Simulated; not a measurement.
# Notes on YNiS2

```
Y S Ni
1.0
     1.84597    3.49637    0.04851
    -2.05546    3.61732   -0.01052
     0.19022    0.07068   13.09025
Y S Ni
2 4 2
Direct
  0.00258 0.97510 0.01255
  0.95363 0.01857 0.50490
  0.31924 0.34687 0.08604
  0.74959 0.65586 0.58082
  0.34136 0.30850 0.40905
  0.66132 0.64908 0.90789
  0.32091 0.30754 0.23617
  0.67192 0.65414 0.74891
```

Method: r2SCAN, with U_eff = 5.37 eV on Ni d (all-electron-ortho-atomic projectors), collinear spin; PAW, plane waves to 500 eV, 5×5×2 (shifted by 0.5, 0.5, 0.5 steps) mesh, fermi-dirac occupations (width 0.1 eV), atoms fixed.

Magnetic state (reached from a saved solution, and it need not be the lowest): Ni7 up, Ni8 down.

**Question.** Give the spin moments.

**Answer.** Ni7 +0.95, Ni8 -0.97 μB of spin moment in small spheres round the atoms, which read low; net size 0.00 μB a cell.

**Question.** Where is the largest force?

**Answer.** The largest is on S4: 5.96 eV/Å, components (-0.59, -3.76, 4.60). It makes 32° with the line to a nearest neighbour, Ni8 at 2.22 Å, pointing towards it.

**Question.** Metal or insulator? Give the gap.

**Answer.** The gap on the k mesh is 2.44 eV; the mesh may miss the band edges, so the true gap of this level can be smaller.

**Question.** Is the cell too large or too small?

**Answer.** The pressure is 15.8 GPa (compression positive), so with the atoms held at these fractions the cell would first expand; the forces are large, so a full relaxation may end otherwise. The principal stresses 10.3, 15.7, 21.4 GPa differ, so its shape would change too.

Origin: a cell with some sites substituted, so it need not be a known compound. Caveats: an odd or shifted mesh can miss the band edges, so this level's true gap may be smaller; atoms or cell far from equilibrium; gaps of Fe, Co and Ni magnets come out low on these datasets.

Timing: the run behind this (8 atoms in its input) took 5.4 min (wall time) on one thread (processor not recorded). The program was a development build.
